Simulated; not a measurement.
**What DFT gives for ThOs$_{2}$**

```yaml
crystal:
  lattice:
    - [0.00000, 3.89161, 3.89161]
    - [3.89161, 0.00000, 3.89161]
    - [3.89161, 3.89161, 0.00000]
  atoms:
    - { symbol: Os, position: [0.62500, 0.62500, 0.62500] }
    - { symbol: Os, position: [0.12500, 0.62500, 0.62500] }
    - { symbol: Os, position: [0.62500, 0.62500, 0.12500] }
    - { symbol: Os, position: [0.62500, 0.12500, 0.62500] }
    - { symbol: Th, position: [0.00000, 0.00000, 0.00000] }
    - { symbol: Th, position: [0.25000, 0.25000, 0.25000] }
```

Method: r2SCAN, no spin polarisation; PAW, plane waves to 500 eV, 8×8×8 Γ-centred mesh, fermi-dirac occupations (width 0.1 eV), atoms fixed.

**Question.** Is it stable against the elements?

**Answer.** -0.23 eV an atom against the elements' usual phases (free molecules for gases, crystals otherwise, with no correction for O₂ or N₂), so it is bound against them; other compounds may still compete. Relaxing would lower it.

**Question.** Metal or insulator?

**Answer.** It is a metal, with about 4.4 states/eV a cell as the mean within 0.25 eV of the Fermi level, mostly Os d (67 %) and Th d (18 %).

**Question.** What does the stress say?

**Answer.** The pressure is -7.1 GPa (compression positive), so with the atoms held at these fractions the cell would first shrink.

**Question.** How is the charge shared?

**Answer.** Bader charges in e: Th +1.66, Os -0.83. In the mean Th gives up most and Os takes most.

**Question.** What do density and ELF say about some of the short contacts?

**Answer.** Os–Os at 2.75 Å: least valence density 0.42 e/Å³ and ELF 0.38 there. Os–Th at 3.23 Å: least valence density 0.23 e/Å³ and ELF 0.22 there. Th–Th at 3.37 Å: least valence density 0.14 e/Å³ and ELF 0.05 there. These are pseudo-fields; inside the PAW spheres they differ from the all-electron ones.

Origin: a known structure type with other elements, at an estimated volume, so it need not be a known compound.

Run time: the run behind this (6 atoms in its input) took 78 s (wall time) on one thread (processor not recorded). The program was a development build.
